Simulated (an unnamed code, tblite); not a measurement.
## A script for InAs (GFN2-xTB)

These are simulated results from tblite 0.8.0, not measurements. The cell was built from a prototype and was relaxed with r2SCAN in plane waves (unnamed code). It may be hypothetical. It is a single sheet, repeated along a and b, with vacuum along c. All runs are without spin polarisation.

In-plane lattice: a = 4.316 Å, b = 4.316 Å, γ = 120.0°; thickness between the outer nuclei 0.60 Å. In has 3 As at 2.56 Å; As has 3 In at 2.56 Å.

tblite solves periodic systems at the zone centre alone, so the script builds a cluster of 3×3×1 conventional cells (18 atoms), which folds in a coarse mesh of k points.

Input script:

```python
import json
from ase import Atoms
from ase.build import make_supercell
from ase.units import Bohr, GPa, Hartree
from tblite.interface import Calculator

atoms = Atoms(['In', 'As'],
              cell=[[4.315571, 0.0, -0.0], [-2.157785, 3.737394, -0.0], [-0.0, -0.0, 24.6]],
              scaled_positions=[[0.333333, 0.666667, 0.321044], [0.666667, 0.333333, 0.345622]],
              pbc=True)
cluster = make_supercell(atoms, [[3, 0, 0], [0, 3, 0], [0, 0, 1]])
calc = Calculator('GFN2-xTB', cluster.numbers, cluster.positions / Bohr, lattice=cluster.cell[:] / Bohr, periodic=cluster.pbc)
calc.set('temperature', 0.02 / Hartree)
calc.set('max-iter', 150)
res = calc.singlepoint()
levels = res.get('orbital-energies') * Hartree
nv = round(res.get('orbital-occupations').sum() / 2)
cells = len(cluster) // len(atoms)
out = {'energy_per_cell': res.get('energy') * Hartree / cells, 'homo': levels[nv - 1], 'lumo': levels[nv],
       'stress': (-res.get('virial') * Hartree / cluster.get_volume() / GPa).tolist(), 'charges': res.get('charges')[:len(atoms)].tolist(), 'electrons': 2 * nv / cells}
json.dump(out, open('results.json', 'w'))
for key, value in out.items():
    print(key, value)
```

Command: `python run.py`.

Output:

```
------------------------------------------------------------
  cycle        total energy    energy error   density error
------------------------------------------------------------
      1     -31.74161477590  -3.1821322E+01   3.0444435E-01
      2     -32.18921913837  -4.4760436E-01   6.5018852E-01
      3     -32.14950623512   3.9712903E-02   6.9449062E-01
      4     -32.36190612201  -2.1239989E-01   3.2672560E-02
      5     -32.36743816509  -5.5320431E-03   2.5324630E-02
      6     -32.36743354365   4.6214370E-06   2.5114497E-02
      7     -32.36746369050  -3.0146851E-05   2.2562030E-03
      8     -32.36746746556  -3.7750581E-06   1.2929541E-03
      9     -32.36746949239  -2.0268301E-06   3.4608382E-04
     10     -32.36746977275  -2.8036159E-07   1.8947203E-04
     11     -32.36746980883  -3.6074589E-08   1.0811694E-04
     12     -32.36746981319  -4.3659867E-09   4.9789217E-05
     13     -32.36746981673  -3.5358525E-09   1.0609393E-05
------------------------------------------------------------

energy_per_cell -97.86263509056431
homo -8.774549874463991
lumo -8.024613241425367
stress [[1.1998611895701694, 1.0445806723523393e-05, -7.609884897148877e-06], [1.0445806723522324e-05, 1.199874101652869, 4.599032063842777e-06], [-7.609884897149906e-06, 4.599032063846093e-06, 0.22034473496118642]]
charges [0.007437619011376795, -0.007448754820910425]
electrons 8.0
```

The cycle table is in hartree for the whole cluster, and the lines after it are in eV (the energy for one cell). The printed stress is in GPa and positive in compression, and the pressure is its mean diagonal, here averaged over the vacuum too.

GFN2-xTB gives a gap of 0.75 eV. On the same cell, plane-wave PBE (unnamed code, 12×12×1 k points and the special points) gives a gap of 0.81 eV and r2SCAN a gap of 1.21 eV; on shared hosts these took about 20 and 49 core-seconds on the 2-atom cell. Semilocal gaps usually lie below measured ones. xTB was fitted to molecules, so gaps, charges and pressures of solids can be far off, and the gap also depends on the size of the cluster.

xTB was fitted mostly to molecules, and a small cluster samples few k points, so gaps, pressures and kinks along a curve can be far from a solid's.

Spin-orbit coupling is left out, which matters wherever the heavy atoms make up the band edges.
